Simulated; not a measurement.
# CsPbBr3 (model cell, started as cubic perovskite with Pb in the octahedra): from the cell to its phonons

Task: relax CsPbBr3 (model cell, started as cubic perovskite with Pb in the octahedra), then find its harmonic phonons.

Program: an electronic-structure code. Level of theory: DFT LDA, scalar-relativistic, plane waves, PAW; PAW set soft_1. Results are calculated unless marked as measured.

This is a report of a sequence of runs, with most program output left out.

In doubt: the program warns that the response may not be converged on this k-mesh (steps 4, 6), which bears on the force constants and all frequencies.

## (1) The starting structure

Symmetry: Pm-3m, No. 221, cubic system. The conventional cell has a = 5.870 Å, b = 5.870 Å, c = 5.870 Å, α = 90.00°, β = 90.00°, γ = 90.00°. Nearest to Cs lie 12 Br at 4.15 Å. Pb has 6 Br at 2.94 Å nearest. Br has 2 Pb at 2.94 Å and 4 Cs at 4.15 Å nearest. Farther neighbours and most contacts between anions are not listed.

## (2) Relaxation

Harmonic phonons are second derivatives at a point where the forces vanish, and they are wanted at zero stress, so atoms and cell are relaxed first.

input.yaml reads:

```yaml
crystal:
  lattice:
    - [5.87, 0.0, 0.0]
    - [0.0, 5.87, 0.0]
    - [0.0, 0.0, 5.87]
  atoms:
    - { symbol: Cs, position: [0.0, 0.0, 0.0] }
    - { symbol: Pb, position: [0.5, 0.5, 0.5] }
    - { symbol: Br, position: [0.5, 0.5, 0.0] }
    - { symbol: Br, position: [0.5, 0.0, 0.5] }
    - { symbol: Br, position: [0.0, 0.5, 0.5] }
kpoints:
  mp_grid: { grid: [6, 6, 6] }
hamiltonian:
  xc: lda
  pseudopotentials: { kind: paw, paw: { folder: soft_1 }, xc_functional: pbe }
scf:
  occupations: { method: gaussian, width: 0.02 }
output:
  forces: true
  stress: true
  eigenvalues: true
  write_density: true
  write_potential: true
  elf: true
  volumetric_format: npy
relax:
  adjacent_minimum: "off"
  f_tol: 0.005
  max_steps: 80
  cell: { stress_tol: 0.05 }
```

On the command line:

```sh
$ dft run input.yaml --threads 4 --pin off --max-ram 16384MiB --backend cpu --events-out ev --progress --plain --runs-dir out
```

Run time: 10 s. Hardware: 4 threads of Intel Xeon Platinum 8488C (Sapphire Rapids), shared host; peak memory 0.61 GiB.

The steps of the relaxation:

| step | energy less that of the first step (eV) | largest force component (eV/Å) | pressure (GPa) | volume (Å³) |
| --- | --- | --- | --- | --- |
| 1 | 0.0000 | 0.0000 | -1.16 | 202.26 |
| 2 | -0.0327 | 0.0000 | -0.49 | 196.09 |
| 3 | -0.0392 | 0.0000 | 0.05 | 191.74 |
| 4 | -0.0392 | 0.0000 | 0.00 | 192.14 |
| 5* | -0.0384 | 0.0000 | 0.00 | 192.14 |

Relaxation steps marked * repeat the geometry before them on a plane-wave basis chosen anew for their cell, so energy and pressure can jump there.

The run keeps the 48 symmetry operations that it works with, so distortions that break them were not tested.

| conventional cell, symmetrised | before | after | change |
| --- | --- | --- | --- |
| a (Å) | 5.870 | 5.770 | -1.7 % |
| b (Å) | 5.870 | 5.770 | -1.7 % |
| c (Å) | 5.870 | 5.770 | -1.7 % |
| volume (Å³/atom) | 40.45 | 38.43 | -5.0 % |

This step gave:

```
pressure           : -9.63e-4 GPa
gap on the k-mesh  : 1.175 eV
volume per atom    : 38.43 Å³
direct gap on mesh : 1.175 eV
```

Electrostatic potential energy in the ac plane at fractional y = 0.500, with atoms of Pb and Br within 0.2 Å of it. With pseudopotentials it is smooth inside the atoms' cores, unlike the true potential.

Ten even steps from '0' (-59 eV) to '9' (9 eV), each cell a mean:
```
9999984001699999
9999997435899999
9999999888999999
9999999999999999
9999998888999999
5799986445799986
0379973333589851
0058863333489830
0168973333489840
3589985333689974
8899998767899998
9999999989999999
9999999889999999
9999998657999999
9999985103799999
9999983000599999
```
Columns run along a (5.8 Å; values clipped at the 3rd and 97th percentile), rows up along c (5.8 Å). Atoms in or near the plane, at fractional coordinates: Pb at (0.50, 0.50), Br at (0.50, 0.00), Br at (0.00, 0.50).

ELF in the ac plane at fractional y = 0.500, with atoms of Pb and Br within 0.2 Å of it. It is the smooth field of the valence electrons, not physical close to the nuclei.

Ten even steps from '_' (0.00) to '@' (0.88), each cell a mean:
```
______==%%@@@@==..**@@@@**::____
______..++%%@@%%%%@@@@##==______
::..____::++##%%%%%%**==..____::
##++::____..----==--::..__..==**
@@%%**::__..::----::::....==##@@
@@@@%%==..--==========::::**@@@@
++%%@@**::====::..--==::--%%@@**
__++@@**::==--____..==--==%%%%..
::**@@**::====..__::==----%%%%==
%%@@@@++::--====--====::--##@@@@
@@@@##--..::--======--....++%%@@
%%##==..__..::::::::..____::++%%
==--..__..--++******==::____..==
..____..==##@@@@@@@@%%**::______
______--##@@@@**++%%@@%%++..____
____..==%%@@%%::__++@@@@##::____
```
Columns run along a (5.8 Å), rows up along c (5.8 Å). Atoms in or near the plane, at fractional coordinates: Pb at (0.50, 0.50), Br at (0.50, 0.00), Br at (0.00, 0.50).

Valence density in the ac plane at fractional y = 0.500, with atoms of Pb and Br within 0.2 Å of it. It is the smooth field of the valence electrons, not physical close to the nuclei.

Ten steps, logarithmic in the rise over the least value, from '0' (0.0 e/Å³) to '9' (7.1 e/Å³), each cell a mean:
```
0001246545531000
0000135565421000
0000123444311000
1110112333210111
3321113343211123
5542235666422345
5653347898633455
1554358999643464
4554347998633455
6543236787532356
4432123454311234
2211112333211112
1000123443210001
0000134555421000
0000245556531000
0001246415531000
```
Columns run along a (5.8 Å), rows up along c (5.8 Å). Atoms in or near the plane, at fractional coordinates: Pb at (0.50, 0.50), Br at (0.50, 0.00), Br at (0.00, 0.50).

In this step the volume went from 40.45 to 38.43 Å³/atom.

## (3) Tight relaxation, k-mesh 6×6×6

Phonons need a cell at rest on their own settings, so the relaxation is repeated with tight tolerances on forces and stress, using the mesh and the filling of the phonon run that follows.

input.yaml, the sections that differ from step 2:

```yaml
crystal:
  lattice:
    - [5.770392752, 0.0, 0.0]
    - [0.0, 5.770392752, 0.0]
    - [0.0, 0.0, 5.770392752]
  atoms:
    - { symbol: Cs, position: [0.0, 0.0, 0.0] }
    - { symbol: Pb, position: [0.5, 0.5, 0.5] }
    - { symbol: Br, position: [0.5, 0.5, 0.0] }
    - { symbol: Br, position: [0.5, 0.0, 0.5] }
    - { symbol: Br, position: [0.0, 0.5, 0.5] }
scf:
  occupations: { method: fixed }
output:
  forces: true
  stress: true
  eigenvalues: true
relax:
  adjacent_minimum: "off"
  f_tol: 0.001
  max_steps: 60
  cell: { stress_tol: 0.01 }
# kpoints, hamiltonian: as in step 2
```

It took 3.9 s on 4 threads; peak memory 0.59 GiB; 13 s of CPU time.

Little changed from the start: no atom moved by 0.005 Å and no cell edge by 0.1 %.

Numbers from this step:

| Property | Result |
| --- | --- |
| pressure | -9.61e-4 GPa |

The forces vanish by symmetry and the pressure is -0.001 GPa, within the tolerances set. The cell now holds 38.43 Å³/atom.

## (4) A first phonon run

The phonons are first tried on the mesh that the gap suggested.

Edit input.yaml of step 3 so:

```diff
@@ -19,9 +19,6 @@
 output:
-  forces: true
-  stress: true
   eigenvalues: true
-relax:
-  adjacent_minimum: "off"
-  f_tol: 0.001
-  max_steps: 60
-  cell: { stress_tol: 0.01 }
+phonons:
+  method: dfpt
+  dielectric: true
+  rigid_motions: translations
```

Elapsed: 85 s, on 4 threads; peak memory 2 GiB; 5 min of CPU time.

This step gave:

| Quantity | Value |
| --- | --- |
| sum-rule residual before enforcement | 2.48e-5 eV/Å² |
| miss of the charge sum rule | 0.005074 e |
| estimated error of the dielectric tensor | 0.02884 |
| estimated error of the Born charges | 0.05949 e |
| point group | m-3m |
| highest optical mode at the zone centre (no LO-TO term) | 118.2 cm⁻¹ |
| lowest optical zone-centre mode | -21.09 cm⁻¹ |
| mean high-frequency dielectric constant | 5.323 |
| largest Born charge (third of the trace) | 4.392 e |
| top of the zone-centre spectrum with the field | 173.3 cm⁻¹ |

The highest optical mode at Γ without the field comes at 118.2 cm⁻¹, but the log warns of the mesh: “the force constants stand on the 6×6×6 k-mesh, whose period is 9.57 times the interband length at k = (-0.5000, -0.5000, -0.5000), direct gap 1.175 eV, under 14: take them and everything formed from them as unconverged”.

## (5) Tight relaxation, k-mesh 10×10×10

The k mesh is raised to 10×10×10 since a zone-centre run on the first mesh warned that it was too coarse for the force constants, and the cell is relaxed again on it.

input.yaml, the sections that differ from step 4:

```yaml
kpoints:
  mp_grid: { grid: [10, 10, 10] }
output:
  forces: true
  stress: true
  eigenvalues: true
  write_density: true
  write_potential: true
  elf: true
  volumetric_format: npy
relax:
  adjacent_minimum: "off"
  f_tol: 0.001
  max_steps: 60
  cell: { stress_tol: 0.01 }
# crystal, hamiltonian, scf: as in step 4
# phonons: removed
```

It took 14 s on 4 threads; peak memory 0.69 GiB; 53 s of CPU time.

Little changed from the start: no atom moved by 0.005 Å and no cell edge by 0.1 %.

This step gave:

| Property | Result |
| --- | --- |
| pressure | -0.009214 GPa |
| gap on the k-mesh | 1.173 eV |
| volume per atom | 38.40 Å³ |
| direct gap on mesh | 1.173 eV |

The forces vanish by symmetry and the pressure is -0.009 GPa, within the tolerances set. The cell now holds 38.40 Å³/atom.

## (6) Linear response at the zone centre

The zone centre comes first: it holds the modes that light can see, as far as symmetry allows. The response to a homogeneous field gives the Born charges and the dielectric tensor.

input.yaml, the sections that differ from step 5:

```yaml
crystal:
  lattice:
    - [5.7690154093, 0.0, 0.0]
    - [0.0, 5.7690154093, 0.0]
    - [0.0, 0.0, 5.7690154093]
  atoms:
    - { symbol: Cs, position: [0.0, 0.0, 0.0] }
    - { symbol: Pb, position: [0.5, 0.5, 0.5] }
    - { symbol: Br, position: [0.5, 0.5, 0.0] }
    - { symbol: Br, position: [0.5, 0.0, 0.5] }
    - { symbol: Br, position: [0.0, 0.5, 0.5] }
output:
  eigenvalues: true
phonons:
  method: dfpt
  dielectric: true
  rigid_motions: translations
# kpoints, hamiltonian, scf: as in step 5
# relax: removed
```

Run time: 4 min. Hardware: 4 threads; peak memory 6.3 GiB; 14 min of CPU time.

This step gave:

```
sum-rule residual before enforcement                    : 6.22e-5 eV/Å²
miss of the charge sum rule                             : 0.006347 e
estimated error of the dielectric tensor                : 0.04027
estimated error of the Born charges                     : 0.05838 e
highest optical mode at the zone centre (no LO-TO term) : 119.3 cm⁻¹
lowest optical zone-centre mode                         : -19.94 cm⁻¹
mean high-frequency dielectric constant                 : 5.334
largest Born charge (third of the trace)                : 4.394 e
top of the zone-centre spectrum with the field          : 173.9 cm⁻¹
```

Without the LO-TO term. Patterns of degenerate modes are one choice out of their space. The modes at Γ (shares of kinetic energy by element, %) (negative means imaginary):

| mode | frequency (cm⁻¹) | symmetry | Cs % | Pb % | Br % |
| --- | --- | --- | --- | --- | --- |
| 1 | -19.9 | T1u | 60 | 0 | 40 |
| 2 | -19.9 | T1u | 60 | 0 | 40 |
| 3 | -19.9 | T1u | 60 | 0 | 40 |
| 4 | -9.2 | T2u | 0 | 0 | 100 |
| 5 | -9.2 | T2u | 0 | 0 | 100 |
| 6 | -9.2 | T2u | 0 | 0 | 100 |
| 7 | 0.0 | acoustic | 23 | 36 | 41 |
| 8 | 0.0 | acoustic | 23 | 36 | 41 |
| 9 | 0.0 | acoustic | 23 | 36 | 41 |
| 10 | 33.9 | T1u | 17 | 41 | 42 |
| 11 | 33.9 | T1u | 17 | 41 | 42 |
| 12 | 33.9 | T1u | 17 | 41 | 42 |
| 13 | 119.3 | T1u | 0 | 23 | 77 |
| 14 | 119.3 | T1u | 0 | 23 | 77 |
| 15 | 119.3 | T1u | 0 | 23 | 77 |

Displacements in mode 3 (-19.9 cm⁻¹), the largest set to 1:
```
Cs1  0.16  1.00 -0.54
Pb2 -0.01 -0.04  0.02
Br3 -0.12 -0.74  0.05
Br4 -0.12 -0.09  0.39
Br5 -0.01 -0.74  0.39
```

Displacements in mode 14 (119.3 cm⁻¹), the largest set to 1:
```
Cs1  0.00 -0.01  0.01
Pb2  0.00 -0.34  0.24
Br3  0.00 -0.05 -0.70
Br4  0.00  1.00  0.04
Br5  0.00 -0.05  0.04
```

High-frequency dielectric tensor, which the program warns is not settled by the k meshes in reach. Tensor:

|  | x | y | z |
| --- | --- | --- | --- |
| x | 5.334 | 0 | 0 |
| y | 0 | 5.334 | 0 |
| z | 0 | 0 | 5.334 |

Optical modes at the zone centre, without and with the macroscopic field of the longitudinal modes; each column is sorted by frequency, so a row need not hold one and the same mode. Modes with and without the field, by row:

| rank among optical modes | no field (cm⁻¹) | q along (1, 0, 0) (cm⁻¹) |
| --- | --- | --- |
| 1 | -19.9 | -19.9 |
| 2 | -19.9 | -19.9 |
| 3 | -19.9 | -9.2 |
| 4 | -9.2 | -9.2 |
| 5 | -9.2 | -9.2 |
| 6 | -9.2 | 16.1 |
| 7 | 33.9 | 33.9 |
| 8 | 33.9 | 33.9 |
| 9 | 33.9 | 36.2 |
| 10 | 119.3 | 119.3 |
| 11 | 119.3 | 119.3 |
| 12 | 119.3 | 173.9 |

Born charge (rows field, columns displacement) (e), principal values of the symmetric part by kind of site:

| atom | atoms with these values | low | middle | high | mean |
| --- | --- | --- | --- | --- | --- |
| Cs1 | 1 | 1.34 | 1.34 | 1.34 | 1.34 |
| Pb2 | 1 | 4.39 | 4.39 | 4.39 | 4.39 |
| Br3 | 3 | -4.29 | -0.72 | -0.72 | -1.91 |

In full for Pb2:

```
4.39 0.00 0.00
0.00 4.39 0.00
0.00 0.00 4.39
```

Transverse modes; imaginary modes are left out. Lines of the infrared spectrum (strongest = 100):

| position (cm⁻¹) | label | relative intensity |
| --- | --- | --- |
| 34 | T1u | 1.4 |
| 119 | T1u | 100 |

Before it was imposed, the acoustic sum rule was missed by 6.2e-5 eV/Å² and the charge sum rule by 0.0063 e. Small misses are needed for a sound result but don't prove that mesh and cutoff are converged. Against the first mesh the highest mode moved by +1.0 cm⁻¹. The lowest optical mode is imaginary, 19.9i cm⁻¹, so the energy falls along it.

The log warns of the k mesh: “the force constants stand on the 10×10×10 k-mesh, whose period is 12.07 times the interband length at k = (-0.5000, -0.5000, -0.5000), direct gap 1.173 eV, under 14: take them and everything formed from them as unconverged”.

(Part 1 of 2 ends here.)

[Logs are printed without paths, hosts, clocks, repeated set-up lines and the standing remarks that a program may print on its own settings, such as how far it seeks lower states.]

[Hosts, paths, dates, database ids (printed as entryN), source tags and the programs' standing remarks are cut or masked in the printed files.]
